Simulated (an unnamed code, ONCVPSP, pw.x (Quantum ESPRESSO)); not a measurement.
# From atom to crystal: ONCV potential for Zr (Z = 40)

ONCVPSP 4.0.1 input, shortened (lines: element, Z, core and valence counts, functional; n l f; lmax; l rc ep ncon nbas qcut; lloc lpopt rc5 dvloc0; l nproj debl; icmod fcfact rcfact), LDA (Perdew-Wang 92), scalar-relativistic:

```
  Zr 40.00    6    4  -001012      upf
    1    0    2.00
    2    0    2.00
    2    1    6.00
    3    0    2.00
    3    1    6.00
    3    2   10.00
    4    0    2.00
    4    1    6.00
    4    2    2.00
    5    0    0.50
    2
    0    1.80    0.00    4    7    6.60
    1    2.10    0.00    4    7    7.50
    2    2.15    0.00    4    9    5.70
    4    5    1.75    0.00
    0    2    1.60
    1    2    1.40
    2    2    3.40
    0    0.00    0.00
```

In the p channel the program set the typed energies aside and used -1.582, 0.250 Ha.

Atomic tests: cutoffs needed: 16 Ha and 19 Ha (the cutoffs (Ha) at which the residual kinetic energy of the hardest occupied pseudo-wave falls to 1 and 0.1 mHa per electron); ghost test: no bound ghost flagged; GHOST(+) flagged for s at 431.2 eV; largest excitation error: -60 meV (all-electron minus pseudo) for 4s1 4p6 4d2 5s2, out of 4 test configurations.

Crystal test: bcc Zr in pw.x 7.5, no spin, 13³ k-points, Fermi–Dirac smearing 0.01 Ry, cutoffs 45/180 Ry. The reference is all-electron LAPW (unnamed code) with the same functional, mesh and smearing; V0 and B0 come from Birch–Murnaghan fits to the pressures at five volumes. Errors are pseudo minus all-electron; Δ is the rms difference of the E(V) curves that follow from these fits, minima aligned, over ±6 % about the mean V0. Mesh and smearing are coarse, so the numbers serve the comparison and aren't converged zero-temperature values; the lattice is a test structure that the element need not adopt.

```csv
V (Å³/atom),P all-electron (GPa),P pseudo (GPa)
20.279,4.95,5.11
20.812,2.12,2.26
21.346,-0.43,-0.30
21.880,-2.72,-2.60
22.413,-4.78,-4.67
```

All-electron: a0 = 3.490 Å (V0 = 21.25 Å³/atom), B0 = 97.9 GPa.

Pseudopotential: mean pressure error (GPa): +0.13; a0 (Å): 3.491; a0 error (%): +0.05; B0 error (%): +0.1; Δ (meV/atom): 0.6.

Task: At the middle volume, how do free energy and pressure move when the wave cutoff is lowered (ecutrho kept at four times it)?

Result:

| cutoff (Ry) | shift of F (meV/atom) | shift of P (GPa) |
| --- | --- | --- |
| 20 | +2291.5 | -59.94 |
| 27 | +324.5 | -12.92 |
| 36 | +15.1 | -1.06 |

The run at the middle volume (84 k-points, 9 iterations) took about 6.9 s on one core of a shared host (Intel(R) Xeon(R) Platinum 8488C, 96 threads, 744 GiB, load 32).
